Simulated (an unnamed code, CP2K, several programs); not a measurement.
Energy against volume for AgTlS2 as one 8-atom ordering (P3m1) on the wurtzite lattice, at fixed shape and fractional coordinates, computed by several methods (PBE and r2SCAN, where shown, with plane waves in the unnamed code); the cell shown is that of r2SCAN. With free coordinates or axes held, a curve is too stiff, and on another method's shape its minimum isn't the method's own volume. The symmetry is P3m1 (No. 156, trigonal); a = 4.205 Å, c = 13.736 Å in the conventional setting, 26.29 Å³ an atom. Around Ag lie 4 S at 2.46–2.56 Å; around Tl lie 4 S at 2.64–2.79 Å; around Ag lie 4 S at 2.44–2.68 Å; around Tl lie 4 S at 2.46–2.72 Å; around S lie 4 Ag at 2.44–2.46 Å; around S lie 4 Tl at 2.72–2.79 Å; around S lie 3 Tl at 2.64 Å and 1 Ag at 2.68 Å; around S lie 1 Tl at 2.46 Å and 3 Ag at 2.56 Å. The structure was generated, not taken from experiment, and needn't be the ground state; spin polarisation is off. Energies count from each curve's lowest point; fits are third-order Birch-Murnaghan.

```yaml
crystal:
  lattice:
    - [4.20450, 0.00000, 0.00000]
    - [-2.10225, 3.64121, 0.00000]
    - [0.00000, 0.00000, 13.73596]
  atoms:
    - { symbol: Ag, position: [0.33333, 0.66667, 0.01671] }
    - { symbol: Tl, position: [0.33333, 0.66667, 0.48621] }
    - { symbol: Ag, position: [0.66667, 0.33333, 0.21561] }
    - { symbol: Tl, position: [0.66667, 0.33333, 0.77817] }
    - { symbol: S, position: [0.33333, 0.66667, 0.19610] }
    - { symbol: S, position: [0.33333, 0.66667, 0.68935] }
    - { symbol: S, position: [0.66667, 0.33333, 0.41065] }
    - { symbol: S, position: [0.66667, 0.33333, 0.95719] }
```

PBE/SZV (CP2K), on the shape of the cell shown:
```
V (Å³/atom)  E (meV/atom)
     23.132        176.35
     24.709         62.39
     26.286          9.31
     27.863          0.00
     29.441         22.26
```
V₀ = 27.47 Å³ an atom and B₀ = 60 GPa.

light PBE (260 eV, its own mesh), on the shape of the cell shown:

| V (Å³/atom) | E (meV/atom) |
| --- | --- |
| 24.183 | 60.17 |
| 25.235 | 25.63 |
| 26.286 | 5.93 |
| 27.338 | 0.00 |
| 28.389 | 7.04 |
| 29.441 | 19.22 |

The points scatter about a smooth fit, as a low cutoff and a light mesh can make them, so no fit is quoted.

PBE/DZVP (CP2K), on the shape of the cell shown:
```csv
V (Å³/atom),E (meV/atom)
23.132,131.50
24.709,46.72
26.286,7.32
27.863,0.00
29.441,15.44
```
V₀ = 27.50 Å³ an atom and B₀ = 43 GPa.

**Question.** r2SCAN, on the shape of its own relaxed cell, gives
```csv
V (Å³/atom),E (meV/atom)
24.709,17.13
25.498,4.00
26.286,0.00
27.075,3.64
27.863,13.69
```
What equilibrium volume and bulk modulus follow?

**Answer.** V₀ = 26.28 Å³ an atom and B₀ = 52 GPa.

PBE, on the shape of its own relaxed cell:
```csv
V (Å³/atom),E (meV/atom)
25.497,15.66
26.310,3.74
27.124,0.00
27.938,3.09
28.751,11.88
```
V₀ = 27.14 Å³ an atom and B₀ = 45 GPa.

Wall times with 8 atoms in the input, where recorded: PBE single point in the unnamed code (11 runs), 3.5 to 7.5 s each; r2SCAN single point in the unnamed code (5 runs), 15 to 18 s each. They ran on 2 threads of Arm Neoverse V1. Each time covers all that its run computed. The hosts were shared with other jobs. The unnamed code was a development build.
